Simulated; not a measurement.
All numbers below come from DFT PBE, scalar-relativistic, plane waves, PAW. Plane waves to 420 eV, a 6×6×12 mesh through Γ for the 5-atom cell and 0.10 eV Gaussian smearing; no spin polarisation.

Formation energies are uncorrected and count from the elements' standard states at the same level.

Task: Propose a candidate for a tetragonal metal that holds Ru and 1 more element, with a formation energy near −0.20 eV/atom and a density near 4.54 g/cm³, in a cell of 5 atoms.

Result: Si4Ru, space group P4/mmm (No. 123). Si has 2 Si at 2.40 Å, 2 Ru at 2.48 Å and 4 Si at 2.79–2.90 Å; Ru has 8 Si at 2.48 Å and 2 Ru at 2.79 Å.

```
Si Ru
1.0
     5.29125    0.00000    0.00000
     0.00000    5.29125    0.00000
     0.00000    0.00000    2.79067
Si Ru
4 1
Direct
  0.27363 0.72637 0.50000
  0.72637 0.27363 0.50000
  0.27363 0.27363 0.50000
  0.72637 0.72637 0.50000
  0.00000 0.00000 0.00000
```

| Item | Value |
| --- | --- |
| Volume per atom | 15.63 Å³ |
| Density | 4.54 g/cm³ |
| Formation energy | −0.20 eV/atom |
| Gap on the 6×6×12 mesh of the 5-atom cell | 0 eV (a metal) |

The cell was found from a structure generator's guess, not taken from experiment. Other answers may fit too; this one was computed.

A later test with randomly moved atoms came back to the same energy, though modes that don't fit the test's cell weren't probed.

Wall time of the runs, where recorded: PBE single point (5 atoms), 15 s; PBE cell relaxation (2 runs, 5 to 10 atoms), 51 s to 2.3 min each. They ran on one thread of Intel Xeon at 2.5 GHz (Skylake/Cascade Lake). Each time covers all that its run computed. The hosts were shared with other jobs. The program was a development build.
